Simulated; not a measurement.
Method: DFT PBE, scalar-relativistic, plane waves, PAW. Settings: cutoff 420 eV, Γ-centred meshes spaced at most about 0.3 Å⁻¹, and about 0.25 Å⁻¹ or finer for metals (2π included), Gaussian smearing. No spin polarisation.

Temperature and zero-point effects are left out.

Two forms of Hg2I were relaxed alike.

A.

Space group P4_2/nmc:1 (No. 137). a = 6.712 Å, b = 6.712 Å, c = 5.550 Å, α = 90.00°, β = 90.00°, γ = 90.00°
```
atom  site  symmetry       x       y       z
  Hg    4d      2mm.  0.0000  0.5000  0.5550
   I    2b      -4m2  0.0000  0.0000  0.5000
```

B.

Space group Cmmm (No. 65). a = 6.243 Å, b = 6.885 Å, c = 5.522 Å, α = 90.00°, β = 90.00°, γ = 90.00°
```
atom  site  symmetry       x       y       z
  Hg    4k       mm2  0.0000  0.0000  0.7468
   I    2b       mmm  0.5000  0.0000  0.0000
```

Problem. Which would you expect to be lower, and how large is the difference?

Solution. B is lower, by 36 meV/atom. A has space group P4_2/nmc (No. 137), 41.7 Å³/atom and no gap on its mesh; B has space group Cmmm (No. 65), 39.6 Å³/atom and no gap. Counting I atoms around Hg (those within 1.25 times the shortest such distance or 1.15 times the sum of covalent radii; a plus sign parts nearer from farther groups; the shortest distance is added where it is long for a bond), A has Hg 2+2 from 3.4 Å and B has Hg 4 from 3.4 Å. The denser one is the lower, and pressure would at first widen the difference. In A, Hg is surrounded by 2 Hg at 2.77 Å, 2 I at 3.37 Å and 2 I at 4.17 Å; I is surrounded by 4 Hg at 3.37 Å. In B, around Hg lie 2 Hg at 2.73–2.80 Å, 2 I at 3.42 Å and 2 I at 3.72 Å; around I lie 4 Hg at 3.42 Å and 4 Hg at 3.72 Å. Both come from invented guesses. The lowest form computed isn't among them: it has space group P-3m1 (No. 164), 32.9 Å³/atom and lies 47 meV/atom below the best shown.

Spin–orbit coupling, which can matter for Hg and I, is left out. In Cmmm an odd number of electrons in the primitive cell allows no gap without spin; a larger cell or a magnetic state could open one. Cells relaxed within their symmetry can be saddle points. Some structure types and database cells were kept out of the candidates from the start, so a known form may be missing.
